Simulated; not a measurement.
# AgBr: the band gap up the ladder of functionals

The task here is to estimate one member of a computed series from the others.

The runs shown are made with an electronic-structure code. PAW datasets, plane waves. Spin-unpolarised throughout; all numbers are computed.

**The structure to begin with**

The cell was relaxed beforehand with r2SCAN.

It is cubic, Fm-3m (No. 225); a = 5.785 Å in the conventional setting, 24.21 Å³ an atom. Ag has 6 Br at 2.89 Å; Br has 6 Ag at 2.89 Å.

The structure in full:

```cif
data_structure
_symmetry_space_group_name_H-M 'Fm-3m'
_symmetry_Int_Tables_number 225
_cell_length_a 5.7855
_cell_length_b 5.7855
_cell_length_c 5.7855
_cell_angle_alpha 90.000
_cell_angle_beta 90.000
_cell_angle_gamma 90.000
_cell_volume 193.65
loop_
_atom_site_label
_atom_site_type_symbol
_atom_site_symmetry_multiplicity
_atom_site_Wyckoff_symbol
_atom_site_fract_x
_atom_site_fract_y
_atom_site_fract_z
_atom_site_occupancy
Ag1 Ag 4 a 0.00000 0.00000 0.00000 1
Br1 Br 4 b 0.50000 0.00000 0.00000 1
```

The first run:

The input, input.yaml:

```yaml
crystal:
  lattice:
    - [0.0, 2.892733352, 2.892733352]
    - [2.892733352, 0.0, 2.892733352]
    - [2.892733352, 2.892733352, 0.0]
  atoms:
    - { symbol: Ag, position: [0.0, 0.0, 0.0] }
    - { symbol: Br, position: [0.5, 0.5, 0.5] }
kpoints:
  mp_grid: { grid: [8, 8, 8] }
  band_path:
    path:
      - [[0.0, 0.0, 0.0], [0.5, 0.0, 0.5], [0.625, 0.25, 0.625]]
      - [[0.375, 0.375, 0.75], [0.0, 0.0, 0.0], [0.5, 0.5, 0.5], [0.5, 0.25, 0.75], [0.5, 0.0, 0.5]]
    npoints: 10
hamiltonian:
  xc: pbe
scf:
  occupations: { method: fermi_dirac, width: 0.02 }
  n_extra_bands: 4
output:
  forces: true
  stress: true
  eigenvalues: true
```

Among the steps run: PBE bands along the symmetry lines; r2SCAN; HSE06 at the same geometry; PBE+SOC at the same geometry; Single point with PBE0.

One of the session's tables, all rows but one given; the rest of the session is left out.

```
  level  gap (eV)
    PBE      0.68
 r2SCAN         ?
  HSE06      2.03
PBE+SOC      0.59
   PBE0      2.69
```

Q: Estimate the row for r2SCAN from the others.

The run gave: gap (eV): 1.29. In the column «gap (eV)» it lies between PBE (0.68) and HSE06 (2.03).

Meshes: PBE 8×8×8, r2SCAN 8×8×8, HSE06 6×6×6, PBE+SOC 8×8×8, PBE0 6×6×6

In words: The gap runs from 0.59 eV (PBE+SOC) to 2.69 eV (PBE0). PBE reaches 33 % of the HSE06 value, and r2SCAN 64 %. PBE0 lies 0.66 eV above HSE06, which differs from it by screening the long-range exchange.

To keep in mind: Warnings in the runs' records: stress scf threshold loose, stress exchange threshold loose.

Cost: 5 timed runs behind this (inputs of 2 atoms) took 1.5 to 52 s of wall time each (median 6.1 s), on 2 threads (processor not recorded). For example: PBE band structure, 1.5 s; r2SCAN single point, 2.7 s; PBE0 single point, 49 s; HSE06 single point, 52 s. The times give a sense of scale, and aren't a controlled comparison. The program was a development build.
